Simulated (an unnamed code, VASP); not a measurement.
CdHgTe2: VASP beside the unnamed code

Contents of INCAR:

```
SYSTEM = CdHgTe2
  PREC = Accurate
  ENCUT = 520
  EDIFF = 1E-6
  ISMEAR = -1
  SIGMA = 0.02
  LREAL = .FALSE.
  LASPH = .TRUE.
  NELM = 100
  ALGO = Fast
  ISIF = 2
  LWAVE = .FALSE.
  LCHARG = .FALSE.
  GGA = PE
  NBANDS = 26
```

File KPOINTS:

```
regular mesh
0
G
  6 6 4
  0 0 0
```

File POSCAR:

```
CdHgTe2
1.0
    4.7041005528      0.0000000000      0.0000000000
    0.0000000000      4.7041005528      0.0000000000
    0.0000000000      0.0000000000      6.6280570965
Cd Te Hg
1 2 1
Direct
    0.0000000000      0.0000000000      0.0000000000
    0.0000000000      0.5000000000      0.2488625337
    0.5000000000      0.0000000000      0.7511374663
    0.5000000000      0.5000000000      0.5000000000
```

Input for the unnamed code:

```yaml
crystal:
  lattice:
    - [4.7041005528, 0.0, 0.0]
    - [0.0, 4.7041005528, 0.0]
    - [0.0, 0.0, 6.6280570965]
  atoms:
    - { symbol: Cd, position: [0.0, 0.0, 0.0] }
    - { symbol: Te, position: [0.0, 0.5, 0.2488625337] }
    - { symbol: Hg, position: [0.5, 0.5, 0.5] }
    - { symbol: Te, position: [0.5, 0.0, 0.7511374663] }
kpoints:
  mp_grid: { grid: [6, 6, 4] }
  band_path:
    path:
      - [0.0, 0.0, 0.0]
      - [0.0, 0.5, 0.0]
      - [0.5, 0.5, 0.0]
      - [0.0, 0.0, 0.5]
      - [0.0, 0.5, 0.5]
      - [0.5, 0.5, 0.5]
    npoints: 1
hamiltonian:
  xc: pbe
scf:
  occupations: { method: fermi_dirac, width: 0.02 }
  n_extra_bands: 5
output:
  forces: true
  stress: true
  eigenvalues: true
```

Change from the starting cell: hydrostatic strain +1.2%.

Alike in both runs: task single point; functional PBE; k mesh 6 × 6 × 4; occupations fermi-dirac, width 0.02 eV; no spin polarisation.

|  | VASP | unnamed code |
| --- | --- | --- |
| version | VASP 6.6.1 | unnamed code |
| potentials or method | VASP PAW PBE potentials, release 64 (Cd, Te, Hg) | plane waves, PAW |
| plane-wave cutoff (eV) | 520 | 420 |
| valence electrons in the cell | 36 | 72 |

```csv
,VASP,unnamed code,unnamed code less VASP
pressure (GPa),0.0,-0.1,-0.08
rms of the force components (eV/Å),0.007,0.008,+0.0012
```

The two sets of potentials don't hold the same shells in valence.

Spin-orbit coupling is left out, which matters for the levels of Hg, Te.
